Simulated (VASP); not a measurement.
# From VASP inputs to the unnamed code: GaAs (strained zincblende)

INCAR

```
LCHARG = .FALSE.
NELM = 120
LREAL = .FALSE.
SIGMA = 0.02
ISIF = 2
IBRION = -1
LASPH = .TRUE.
GGA = PE
ISMEAR = -1
NBANDS = 16
PREC = Accurate
LWAVE = .FALSE.
EDIFF = 1E-7
NSW = 0
ENCUT = 520
```

KPOINTS

```
KPOINTS created by Atomic Simulation Environment
0
Gamma
8 8 8
0 0 0
```

KPOINTS_OPT

```
special points
6
Reciprocal
0.0000000000 0.0000000000 0.0000000000 1
-0.5000000000 -0.5000000000 0.0000000000 1
-0.3750000000 -0.3750000000 0.2500000000 1
-0.3750000000 0.0000000000 0.3750000000 1
0.0000000000 0.0000000000 0.5000000000 1
-0.5000000000 -0.2500000000 0.2500000000 1
```

POSCAR

```
Ga As
 1.0000000000000000
     0.0410876768000000    2.8316764961000001    2.8316764961000001
     2.8316764961000001    0.0410876768000000    2.8316764961000001
     2.8316764961000001    2.8316764961000001    0.0410876768000000
 Ga  As
   1   1
Cartesian
  0.0056029329173430  0.0056029329173430  0.0056029329173430
  1.4205072343326572  1.4205072343326572  1.4205072343326570
```

VASP ran with the recommended PBE PAW datasets (18 valence electrons in the cell).

Question: Translate these files to an unnamed-code input.

Answer: 

```yaml
crystal:
  lattice:
    - [0.0410876768, 2.8316764961, 2.8316764961]
    - [2.8316764961, 0.0410876768, 2.8316764961]
    - [2.8316764961, 2.8316764961, 0.0410876768]
  atoms:
    - { symbol: Ga, position: [0.0009822055, 0.0009822055, 0.0009822055] }
    - { symbol: As, position: [0.2490177945, 0.2490177945, 0.2490177945] }
kpoints:
  mp_grid: { grid: [8, 8, 8] }
  band_path:
    path:
      - [0.0, 0.0, 0.0]
      - [-0.5, -0.5, 0.0]
      - [-0.375, -0.375, 0.25]
      - [-0.375, 0.0, 0.375]
      - [0.0, 0.0, 0.5]
      - [-0.5, -0.25, 0.25]
    npoints: 1
hamiltonian:
  xc: pbe
scf:
  occupations: { method: fermi_dirac, width: 0.02 }
  n_extra_bands: 4
output:
  forces: true
  stress: true
  eigenvalues: true
```

Other inputs would serve too.

|  | VASP | unnamed code |
| --- | --- | --- |
| gap between bands v and c | 0.57 eV | 0.57 eV |
| least direct gap | 0.57 eV | 0.57 eV |
| pressure | 4.8 GPa | 4.6 GPa |
| largest force | 0.02 eV/Å | 0.02 eV/Å |

Each program uses its own PAW datasets. VASP's cell holds 18 valence electrons and the unnamed code's 28. The unnamed code's stress includes a Pulay correction; VASP's doesn't.

Time and hardware: the PBE single point behind this (2 atoms in its input) needed 54 s of wall time on one MPI rank of Intel Xeon Platinum 8488C. Launch command: `mpirun -np 1 vasp_std`. The host was shared with other jobs.
